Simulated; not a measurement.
YAl2N3 (Cmc2_1) at 2 levels of theory

One geometry, relaxed with PBE; plane waves with PAW potentials, scalar-relativistic. No spin polarisation. Gaps are the least over mesh and band path; pressure is positive in compression.

Space group Cmc2_1 (No. 36). a = 10.185 Å, b = 5.780 Å, c = 5.155 Å, α = 90.00°, β = 90.00°, γ = 90.00°
```csv
atom,site,symmetry,x,y,z
Y,4a,m..,0.0000,0.6923,0.9703
Al,8b,1,0.8247,0.1653,0.9950
N,8b,1,0.8069,0.1386,0.3608
N,4a,m..,0.0000,0.2911,0.9381
```

| level | cutoff (eV) | k mesh | gap (eV) | pressure (GPa) |
| --- | --- | --- | --- | --- |
| PBE | 420 | 6×6×6 | 2.30 | 0.0 |

Q: What comes out on the same cell with r2SCAN?

A:
```csv
level,cutoff (eV),k mesh,gap (eV),pressure (GPa)
r2SCAN,500,6×6×6,2.72,-3.2
```

The structure comes from a proposed guess; another structure or a mixture of phases may lie lower.

Run times: 4 of the runs behind this (inputs of 12 atoms) took 41 s to 6.9 min of wall time each, on one thread of Arm Neoverse V2. The hosts were shared, and the program was a development build.
